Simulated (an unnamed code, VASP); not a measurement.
# Si26HC27 (V_Si-H): VASP beside the unnamed code

Wanted: the spread between two codes on one cell, functional and k mesh. Of the first pair: The structure shown is the start of the unnamed-code relaxation below; VASP solves that cell, so the two are compared at the walk's first step.

Calculated with the unnamed code; plane waves, with VASP 6.6.1 beside it; r2SCAN.

**1. Set-up**

The cell holds 54 atoms: 26 Si, 27 C and 1 H. Its edges and angles: a = 9.242 Å, b = 9.242 Å, c = 9.242 Å, α = 60.0°, β = 60.0°, γ = 60.0°. It derives from SiC (SiC (F-43m)). Nearest the centre at fractional (0.333, 0.667, 0.667): H54 at 0.76 Å, C41 at 1.84 Å, C44 at 1.88 Å, C35 at 1.89 Å, C43 at 1.89 Å, Si12 at 3.04 Å, Si16 at 3.04 Å, Si11 at 3.05 Å.

Structure file:

```
Si C H
1.0
     0.00000    6.53489    6.53489
     6.53489    0.00000    6.53489
     6.53489    6.53489    0.00000
Si C H
26 27 1
Direct
  0.99896 0.00198 0.99438
  0.99413 0.00472 0.33467
  0.99488 0.99794 0.66920
  0.00279 0.33256 0.99408
  0.99650 0.32927 0.33632
  0.99730 0.33463 0.66244
  0.99550 0.66495 0.00028
  0.00459 0.66910 0.33167
  0.00318 0.66072 0.66589
  0.33878 0.99929 0.99470
  0.33657 0.99706 0.33762
  0.33588 0.99513 0.66425
  0.32783 0.33299 0.00058
  0.33008 0.33166 0.33173
  0.32758 0.33434 0.67161
  0.32943 0.66726 0.99733
  0.33416 0.66051 0.33768
  0.66215 0.99740 0.00531
  0.66059 0.00036 0.33459
  0.66373 0.00111 0.67243
  0.66240 0.33266 0.00619
  0.66089 0.33748 0.33597
  0.67124 0.33454 0.66066
  0.66329 0.67306 0.99944
  0.66583 0.66624 0.32864
  0.66688 0.66148 0.67225
  0.07859 0.08472 0.08878
  0.07890 0.08863 0.41853
  0.08980 0.08020 0.74916
  0.08051 0.42136 0.08605
  0.08868 0.41236 0.41847
  0.08093 0.41310 0.74965
  0.08919 0.74836 0.08374
  0.08738 0.75072 0.41818
  0.08275 0.74519 0.75590
  0.41614 0.07728 0.08649
  0.41846 0.08113 0.41186
  0.41866 0.07815 0.74822
  0.41673 0.41575 0.07841
  0.41952 0.41121 0.42090
  0.41790 0.42230 0.74563
  0.41723 0.74666 0.08007
  0.41080 0.75219 0.41600
  0.41893 0.75317 0.74350
  0.74665 0.08067 0.08967
  0.75277 0.08466 0.41913
  0.75408 0.07768 0.75287
  0.75482 0.41923 0.08048
  0.75264 0.41131 0.42112
  0.75300 0.41010 0.75165
  0.75214 0.75375 0.08374
  0.75008 0.74826 0.42270
  0.74601 0.74954 0.75626
  0.36911 0.56647 0.70256
```

**2. The unnamed code: relaxation, r2SCAN**

The unnamed code runs on its PAW soft_1 files.

The two programs are compared at the cell with which this relaxation starts, whose forces are those of its first step.

Input file input.yaml:

```yaml
crystal:
  lattice:
    - [0.0, 2.17829624, 2.17829624]
    - [2.17829624, 0.0, 2.17829624]
    - [2.17829624, 2.17829624, 0.0]
  atoms:
    - { symbol: Si, position: [0.0, 0.0, 0.0] }
    - { symbol: C, position: [0.25, 0.25, 0.25] }
  supercell: [3, 3, 3]
  defects:
    - { vacancy: 34 }
    - { interstitial: { symbol: H, position: [0.368113, 0.562328, 0.701446] } }
basis:
  ecutwfc: 500
  xc_grid: 2
hamiltonian:
  xc: r2scan
  pseudopotentials: { kind: paw, paw: { folder: soft_1 } }
kpoints:
  mp_grid: { grid: [2, 2, 2], shift: [0.5, 0.5, 0.5] }
magnetization:
  spin_polarized: true
  initial_magnetization: 1
  spin_locking: { lock_magnetization: hard }
scf:
  occupations: { method: fixed }
  max_iter: 60
output:
  forces: true
  charged_corrections:
    epsilon: 7.06
    static_epsilon: 10.43
    defect_position: [0.333333, 0.666667, 0.666667]
relax:
  f_tol: 0.02
  max_steps: 80
  random_displacement: { amplitude: 0.05, seed: 3638 }
checkpoint:
  write: "../q0_M1.relax.run"
  compress: false
  write_wavefunctions: true
  write_every: 100000
```

On the command line:

```console
dft run input.yaml --threads 4 --pin off --max-ram 7536MiB --backend cpu --events-out ev --progress --plain --runs-dir out
```

Numbers of over 12 decimals in the logs are rounded to 6 here.

What it wrote:

```text
Warning: This run holds its total moment fixed (magnetization.spin_locking.lock_magnetization: hard) and mixes its density by anderson or broyden (scf.mixing.algorithm, typed or taken by auto). Slabs with a fixed moment have converged under broyden above another state at the same moment, at the default mixing steps and at smaller ones, and under scf.lower_state_search: standard, light or off a state that such a mixer [...]
Engine: dft, aarch64-unknown-linux-gnu
Pseudopotentials: kind: paw
Pseudopotential: Si, paw, valence charge 4, recommended cutoff 500 eV (meta_gga), soft_1/Si.paw
Pseudopotential: C, paw, valence charge 4, recommended cutoff 500 eV (meta_gga), soft_1/C.paw
Pseudopotential: H, paw, valence charge 1, recommended cutoff 500 eV (meta_gga), soft_1/H.paw
Functional definition: r2SCAN
  parameter k0 = 0.174
  parameter k1 = 0.065
  parameter a1 = 4.9479
  exchange = r2scan_x(k0 = k0, k1 = k1, a1 = a1)
  correlation = r2scan_c
Crystal: 54 atoms, lattice volume = 558.142 Å³
Basis set: ecut = 500 eV, 14163 PW (Γ), exchange–correlation on 144×144×144 points (8 copies of the dense FFT grid, shifted against one another)
Bands: 161, of which v1, the nominal top of the filled ones, is band 107 counted from 1 (106 counted from 0)
Symmetry: 1 space group operations
k-points: 4 of 8 (time reversal used)
Non-local potential: Si, projectors of the file, l = 0: 2, l = 1: 2, l = 2: 1
Non-local potential: C, projectors of the file, l = 0: 2, l = 1: 2, l = 2: 1
Non-local potential: H, projectors of the file, l = 0: 2, l = 1: 1
PAW form: soft (Blöchl's): semilocal exchange-correlation on the pseudo side does not see the compensation charge
PAW frozen core: Si, regenerated for the run's functional (the file was generated under x = pbe(κ = 0.804, μ = 0.219515), c = pbe(β = 0.066725))
PAW frozen core: C, regenerated for the run's functional (the file was generated under x = pbe(κ = 0.804, μ = 0.219515), c = pbe(β = 0.066725))
PAW one-centre angular grid: Si, 302 points (default); XC on 160 Gauss nodes
PAW one-centre angular grid: C, 302 points (default); XC on 219 of its mesh's 2255 points in the sphere
PAW one-centre angular grid: H, 302 points (default); XC on 160 Gauss nodes
Initial density: superposition of atomic densities (chi_scale 0.1, normalization cell)
Starting moments: Σ|m| = 1 μB on 54 of 54 sites
Initial wavefunctions: pseudopotential atomic-orbital guess
Functional: x = r2scan, c = r2scan; τ floored in thin density (d = 2e-4 eV/Å³)
SCF iter   1: F=—  HF=-23469.132238 eV  |F-HF|=—  |Δ(HF+E_count)|=         —  Δρ=7.12e-2 (↑7.11e-2 ↓7.12e-2)  dr2=1.38e2  dr2_τ=3.60e0  dr2_m=1.11e-1  M=1.000 μB ∫|m|=1.010 μB  β_m=1.20  ethr=3.10e-3  ⟨swp⟩=5.0  Hψ=4477  notcnv=0  defer=412
preconditioner: auto → Resta (q_TF=auto, 2.324 Å⁻¹)  ε∞=3.9  [insulator: Δε(μ)=0.140 eV  Ē_g=13.584 eV  n_scr=112 (ndim 8)  ℏωp=22.9 eV  f_vac=0.000  ε∞_Penn≈3.9]
spin=Collinear: Resta preconditioning applied to the charge; magnetization (m = ρ↑ − ρ↓) channel mixes plain (no charge-response kernel on spin).
SCF iter   2: F=—  HF=-23442.256265 eV  |F-HF|=—  |Δ(HF+E_count)|=    2.69e1  Δρ=4.17e-2 (↑4.16e-2 ↓4.17e-2)  dr2=4.55e1  dr2_τ=1.89e-1  dr2_m=4.08e-3  M=1.000 μB ∫|m|=1.144 μB  β_m=1.20  ethr=3.10e-3  ⟨swp⟩=3.0  Hψ=2243  notcnv=0  defer=418  κ⁻¹=1.0e0(r=1)
SCF iter   3: F=—  HF=-23433.813071 eV  |F-HF|=—  |Δ(HF+E_count)|=    8.44e0  Δρ=1.59e-2 (↑1.59e-2 ↓1.58e-2)  dr2=3.92e0  dr2_τ=1.98e-2  dr2_m=2.84e-3  M=1.000 μB ∫|m|=1.290 μB  β_m=1.20  ethr=3.10e-3  ⟨swp⟩=3.0  Hψ=1911  notcnv=0  defer=418  κ⁻¹=6.4e-2(r=2)
SCF iter   4: F=—  HF=-23434.174841 eV  |F-HF|=—  |Δ(HF+E_count)|=   3.62e-1  Δρ=1.05e-2 (↑1.05e-2 ↓1.04e-2)  dr2=1.37e0  dr2_τ=8.13e-3  dr2_m=5.95e-3  M=1.000 μB ∫|m|=1.288 μB  β_m=1.20  ethr=1.84e-3  ⟨swp⟩=3.0  Hψ=1947  notcnv=0  defer=416  κ⁻¹=4.6e-3(r=3)
SCF iter   5: F=—  HF=-23434.500106 eV  |F-HF|=—  |Δ(HF+E_count)|=   3.25e-1  Δρ=3.21e-3 (↑3.19e-3 ↓3.21e-3)  dr2=8.54e-2  dr2_τ=3.37e-3  dr2_m=2.92e-2  M=1.000 μB ∫|m|=1.893 μB  β_m=1.20  ethr=6.44e-4  ⟨swp⟩=3.0  Hψ=1614  notcnv=0  defer=419  κ⁻¹=9.8e-4(r=4)
SCF iter   6: F=—  HF=-23434.655992 eV  |F-HF|=—  |Δ(HF+E_count)|=   1.56e-1  Δρ=2.23e-3 (↑2.23e-3 ↓2.06e-3)  dr2=4.11e-2  dr2_τ=1.46e-3  dr2_m=1.73e-2  M=1.000 μB ∫|m|=2.418 μB  β_m=1.20  ethr=4.01e-5  ⟨swp⟩=4.5  Hψ=1884  notcnv=0  defer=420  κ⁻¹=2.4e-4(r=5)
[...]
k-point 2 ↑: bands = [... 103 lower, 8.2691, 8.3979, 8.6713, 9.0512, 10.6010, 11.3937, 12.5657, 12.6357, ... 50 higher]
  k-point 3 ↓: bands = [... 103 lower, 8.4640, 8.5711, 8.9028, 10.0242, 10.9339, 11.4343, 12.6254, 12.6388, ... 50 higher]
--- Relaxed structure (7 steps of the walk, 7 accepted, 0 SCFs on fresh bases) ---
  F+E_penalty+E_count = -23437.09843541 eV   max|allowed force component| = 5.173e-3 eV/Å
  atoms:
    - { symbol: Si, position: [-0.00015174, -0.00104197, 0.000490144] }
    - { symbol: C, position: [0.083110, 0.082267, 0.084046] }
    - { symbol: Si, position: [-0.000231328, -0.000974906, 0.334065] }
    - { symbol: C, position: [0.082799, 0.083116, 0.417038] }
    - { symbol: Si, position: [-7.725308247292606e-5, 0.00109737, 0.666191] }
    - { symbol: C, position: [0.082882, 0.082998, 0.750509] }
    - { symbol: Si, position: [-0.0002027, 0.332456, 0.000587482] }
    - { symbol: C, position: [0.083375, 0.415245, 0.084327] }
    - { symbol: Si, position: [-0.000350813, 0.332590, 0.333988] }
    - { symbol: C, position: [0.083040, 0.415778, 0.417365] }
    - { symbol: Si, position: [-0.000325374, 0.332532, 0.667295] }
    - { symbol: C, position: [0.083282, 0.415405, 0.750585] }
    - { symbol: Si, position: [0.0012005, 0.664157, 0.00203628] }
    - { symbol: C, position: [0.082909, 0.748856, 0.084535] }
    - { symbol: Si, position: [-0.000205244, 0.665480, 0.334076] }
    - { symbol: C, position: [0.082758, 0.748928, 0.417257] }
    - { symbol: Si, position: [0.000166638, 0.664560, 0.666394] }
    - { symbol: C, position: [0.056578, 0.758359, 0.759091] }
    - { symbol: Si, position: [0.333137, -0.000899332, 0.000513155] }
    - { symbol: C, position: [0.416435, 0.083156, 0.083180] }
    - { symbol: Si, position: [0.331837, 0.00158065, 0.333919] }
    - { symbol: C, position: [0.416282, 0.083099, 0.417065] }
    - { symbol: Si, position: [0.331998, 0.00110634, 0.666232] }
    - { symbol: C, position: [0.416309, 0.083215, 0.750644] }
    - { symbol: Si, position: [0.332992, 0.332044, 0.00111109] }
    - { symbol: C, position: [0.416275, 0.415244, 0.084341] }
    - { symbol: Si, position: [0.332934, 0.332579, 0.334008] }
    - { symbol: C, position: [0.416222, 0.415358, 0.417736] }
    - { symbol: Si, position: [0.332873, 0.332145, 0.667440] }
    - { symbol: C, position: [0.419299, 0.406759, 0.753852] }
    - { symbol: Si, position: [0.331724, 0.664118, 0.00204928] }
    - { symbol: C, position: [0.416496, 0.748921, 0.083928] }
    - { symbol: Si, position: [0.331479, 0.664154, 0.335372] }
    - { symbol: C, position: [0.424966, 0.758643, 0.390635] }
    - { symbol: C, position: [0.425229, 0.758429, 0.759179] }
    - { symbol: Si, position: [0.666414, -0.00091205, 0.000519103] }
    - { symbol: C, position: [0.749799, 0.082263, 0.084041] }
    - { symbol: Si, position: [0.666322, -0.000970367, 0.334054] }
    - { symbol: C, position: [0.749727, 0.082308, 0.417478] }
    - { symbol: Si, position: [0.666362, -0.00113078, 0.667602] }
    - { symbol: C, position: [0.749104, 0.083193, 0.750633] }
    - { symbol: Si, position: [0.666328, 0.332449, 0.000590879] }
    - { symbol: C, position: [0.749758, 0.415569, 0.084140] }
    - { symbol: Si, position: [0.666264, 0.332500, 0.334156] }
    - { symbol: C, position: [0.749930, 0.415369, 0.417727] }
    - { symbol: Si, position: [0.666737, 0.332167, 0.667410] }
    - { symbol: C, position: [0.749961, 0.415438, 0.750577] }
    - { symbol: Si, position: [0.666629, 0.665408, 0.000531011] }
    - { symbol: C, position: [0.749883, 0.748915, 0.083917] }
    - { symbol: Si, position: [0.668164, 0.664206, 0.335287] }
    - { symbol: C, position: [0.750269, 0.748929, 0.417276] }
    - { symbol: Si, position: [0.668075, 0.664589, 0.666425] }
    - { symbol: C, position: [0.749931, 0.748770, 0.750669] }
    - { symbol: H, position: [0.370857, 0.552074, 0.705510] }
```

Wall time 5.9 min (4 threads of Arm Neoverse V1, shared host); peak memory 3.2 GiB.

**3. VASP: single point, r2SCAN, start cell, pair 1**

The same cell, functional and mesh now go to VASP, with its own data sets.

Lines of VASP's logs that name or quote its potential files are left out.

Input file INCAR:

```
SYSTEM = Si26HC27
PREC = Accurate
ENCUT = 580
EDIFF = 1E-06
NELM = 200
ISMEAR = 0
SIGMA = 0.01
LREAL = Auto
ALGO = Normal
METAGGA = R2SCAN
LASPH = .TRUE.
NBANDS = 144
ISPIN = 2
MAGMOM = -0 -0 -0 -0 -0 -0 -0 -0 0 -0 0 -0 -0 -0 0 -0 0 -0 -0 -0 -0 0 0 -0 0 0 0 0 0 0 0 0 0 0 0.4 -0.03 0 0.03 0 -0 0.01 0 -0.35 0.39 0 -0 0.03 -0 -0 0 0 -0 0.06 0
LORBIT = 11
LWAVE = .FALSE.
LCHARG = .FALSE.
ISIF = 2
ISYM = 0
NUPDOWN = 1
GGA_COMPAT = .FALSE.
LMIXTAU = .TRUE.
KPAR = 4
```

Input file POSCAR:

```
Si26HC27
1.0
    0.0000000000      6.5348887282      6.5348887282
    6.5348887282      0.0000000000      6.5348887282
    6.5348887282      6.5348887282      0.0000000000
Si C H
26 27 1
Direct
    0.9989605791      0.0019773099      0.9943777926
    0.9941311931      0.0047208149      0.3346667542
    0.9948756587      0.9979402863      0.6692014481
    0.0027949213      0.3325636580      0.9940839850
    0.9965044546      0.3292715591      0.3363160555
    0.9972983473      0.3346303343      0.6624408127
    0.9954997704      0.6649492716      0.0002794998
    0.0045907438      0.6691033592      0.3316685395
    0.0031834513      0.6607231859      0.6658932816
    0.3387792956      0.9992945557      0.9947015165
    0.3365688524      0.9970643724      0.3376224281
    0.3358808530      0.9951315162      0.6642455871
    0.3278300655      0.3329863890      0.0005773625
    0.3300848094      0.3316582103      0.3317293668
    0.3275824714      0.3343444840      0.6716068448
    0.3294272618      0.6672619353      0.9973282636
    0.3341638383      0.6605052786      0.3376841736
    0.6621530496      0.9974015625      0.0053062112
    0.6605914315      0.0003580015      0.3345855746
    0.6637343313      0.0011146326      0.6724256805
    0.6623994960      0.3326633536      0.0061898529
    0.6608886822      0.3374770546      0.3359740451
    0.6712431814      0.3345359946      0.6606586094
    0.6632894882      0.6730552245      0.9994397762
    0.6658266393      0.6662373578      0.3286366592
    0.6668809801      0.6614811942      0.6722545988
    0.0785871070      0.0847203408      0.0887845263
    0.0788954520      0.0886253805      0.4185281668
    0.0897986216      0.0801967748      0.7491613406
    0.0805072622      0.4213647875      0.0860531867
    0.0886833004      0.4123582837      0.4184711651
    0.0809270857      0.4131012191      0.7496535448
    0.0891901185      0.7483601792      0.0837407526
    0.0873766982      0.7507171436      0.4181817187
    0.0827468565      0.7451919539      0.7559010881
    0.4161369249      0.0772846365      0.0864898430
    0.4184598413      0.0811258649      0.4118554442
    0.4186611454      0.0781546590      0.7482249818
    0.4167320383      0.4157473238      0.0784064613
    0.4195242052      0.4112080728      0.4208995921
    0.4179044378      0.4222959433      0.7456330479
    0.4172300575      0.7466616805      0.0800716006
    0.4108011799      0.7521912315      0.4159953005
    0.4189250367      0.7531685243      0.7434999588
    0.7466539528      0.0806704631      0.0896695452
    0.7527726492      0.0846596664      0.4191279475
    0.7540755023      0.0776769921      0.7528745637
    0.7548244821      0.4192305507      0.0804752800
    0.7526378343      0.4113112880      0.4211246150
    0.7529979782      0.4100981840      0.7516542675
    0.7521434877      0.7537543797      0.0837354732
    0.7500759697      0.7482584943      0.4227011530
    0.7460114017      0.7495373990      0.7562574828
    0.3691138595      0.5664713133      0.7025577926
```

Input file KPOINTS:

```
Points of the shifted mesh
8
Reciprocal
 0.2500000000  0.2500000000  0.2500000000 1
 0.2500000000  0.2500000000  0.7500000000 1
 0.2500000000  0.7500000000  0.2500000000 1
 0.2500000000  0.7500000000  0.7500000000 1
 0.7500000000  0.2500000000  0.2500000000 1
 0.7500000000  0.2500000000  0.7500000000 1
 0.7500000000  0.7500000000  0.2500000000 1
 0.7500000000  0.7500000000  0.7500000000 1
```

The projector-augmented-wave data sets are Si, C and H (PBE family, release 64).

On the command line:

```console
mpirun -np 8 vasp_std
```

What it wrote:

```text
[banner, memory and clock lines left out]
running    8 mpi-ranks, on    1 nodes
[...]
|                                                                             |
|           W    W    AA    RRRRR   N    N  II  N    N   GGGG   !!!           |
|           W    W   A  A   R    R  NN   N  II  NN   N  G    G  !!!           |
|           W    W  A    A  R    R  N N  N  II  N N  N  G       !!!           |
|           W WW W  AAAAAA  RRRRR   N  N N  II  N  N N  G  GGG   !            |
|           WW  WW  A    A  R   R   N   NN  II  N   NN  G    G                |
|           W    W  A    A  R    R  N    N  II  N    N   GGGG   !!!           |
|                                                                             |
|     For optimal performance we recommend to set                             |
|       NCORE = 2 up to number-of-cores-per-socket                            |
|     NCORE specifies how many cores store one orbital (NPAR=cpu/NCORE).      |
|     This setting can greatly improve the performance of VASP for DFT.       |
[...]
|                                                                             |
|     You enforced a specific xc type in the INCAR file but a different       |
|     [... a line on the potential file left out ...]
|     I HOPE YOU KNOW WHAT YOU ARE DOING!                                     |
|                                                                             |

 LDA part: xc-table for (None), standard interpolation
 POSCAR, INCAR and KPOINTS ok, starting setup
[...]
entering main loop
       N       E                     dE             d eps       ncg     rms          rms(c)
DAV:   1     0.599682494694E+03    0.59968E+03   -0.10716E+05  4608   0.150E+03
DAV:   2    -0.506990075565E+03   -0.11067E+04   -0.10493E+04  5688   0.254E+02
DAV:   3    -0.584823159385E+03   -0.77833E+02   -0.76926E+02  5504   0.631E+01
DAV:   4    -0.586605373477E+03   -0.17822E+01   -0.17742E+01  5616   0.104E+01
[...]
DAV:  17    -0.508546655499E+03   -0.29128E-04   -0.29182E-05  5096   0.199E-02    0.381E-02
DAV:  18    -0.508546652958E+03    0.25404E-05   -0.10678E-05  5256   0.901E-03    0.119E-02
DAV:  19    -0.508546653823E+03   -0.86458E-06   -0.45113E-06  4776   0.653E-03
   1 F= -.50854665E+03 E0= -.50854665E+03  d E =-.449338E-15  mag=     1.0000
```

Hardware: 8 MPI ranks of Intel Xeon Platinum 8488C (Sapphire Rapids), shared host.

OUTCAR, selected parts (step 3):

```text
  FREE ENERGIE OF THE ION-ELECTRON SYSTEM (eV)
  ---------------------------------------------------
  free  energy   TOTEN  =      -508.5466538228 eV

  energy  without entropy=     -508.5466538228  energy(sigma->0) =     -508.54665382

 magnetization (x)
# of ion       s       p       d       tot
------------------------------------------
    1       -0.000  -0.000   0.000  -0.000
    2        0.000  -0.000   0.000  -0.000
    3       -0.003  -0.005   0.000  -0.008
    4       -0.000  -0.000   0.000  -0.000
    5       -0.000  -0.000   0.000  -0.000
    6       -0.000  -0.001   0.000  -0.001
    7       -0.003  -0.008   0.000  -0.011
    8       -0.000  -0.000   0.000  -0.001
    9       -0.002  -0.004   0.000  -0.006
   10       -0.000  -0.000   0.000  -0.000
   11        0.002   0.005   0.000   0.007
   12       -0.002  -0.005   0.000  -0.008
   13       -0.001  -0.006   0.000  -0.007
[...]
--------------------------------------------------
tot          0.064   0.456   0.000   0.519
```

The run ends at a pressure of 0.21 GPa, with forces up to 2.7 eV/Å.

**4. Side by side**

Known differences besides the potentials themselves: VASP starts from the moments at which the unnamed code ended; VASP keeps PBE cores, the unnamed code makes them for the functional; fixed occupations in the unnamed code, narrow Gaussian smearing in VASP; the cutoff is 500 eV in the unnamed code and 580 eV in VASP (PREC = Accurate, projectors in real space). Total energies have different zeros and are not compared.

Forces on 8 of the 54 atoms, those with the largest forces and the largest differences (eV/Å; atoms numbered as in POSCAR):

```csv
atom,"unnamed code x, y, z","VASP x, y, z"
Si3,"-0.985, 1.527, 1.533","-0.978, 1.521, 1.539"
Si7,"0.161, 1.825, 1.623","0.165, 1.827, 1.618"
Si25,"1.681, 2.016, -0.462","1.674, 2.021, -0.456"
C35,"0.723, -2.344, -0.977","0.745, -2.359, -0.995"
C41,"-0.972, 1.140, -1.781","-1.016, 1.180, -1.824"
C43,"-1.606, -0.215, 1.655","-1.623, -0.234, 1.672"
C44,"1.008, 1.895, 0.361","1.030, 1.918, 0.377"
H54,"-0.080, -0.016, -0.083","-0.042, -0.050, -0.048"
```

The forces differ by 9.6 meV/Å r.m.s., which is 1.1 % of the r.m.s. force of 0.887 eV/Å (both taken over all components). Moments aren't recorded for both runs of this pair, so they may hold unlike magnetic states.

**5. The unnamed code: relaxation, r2SCAN**

This run makes the geometry at which the two programs are then compared.

The structure compared here is the end of the unnamed-code relaxation.

This is the run of step 2 again, met here at its other cell.

(Part 1 of 2 ends here.)

[Lines on the potential files, build, host, timing and source positions are cut from VASP's logs without a mark.]

[Logs are printed without paths, hosts, clocks, repeated set-up lines and the standing remarks that a program may print on its own settings, such as how far it seeks lower states.]

[Hosts, paths, dates, database ids (printed as entryN), source tags and the programs' standing remarks are cut or masked in the printed files.]

[VASP runs that did not converge can be left out without a line of their own.]
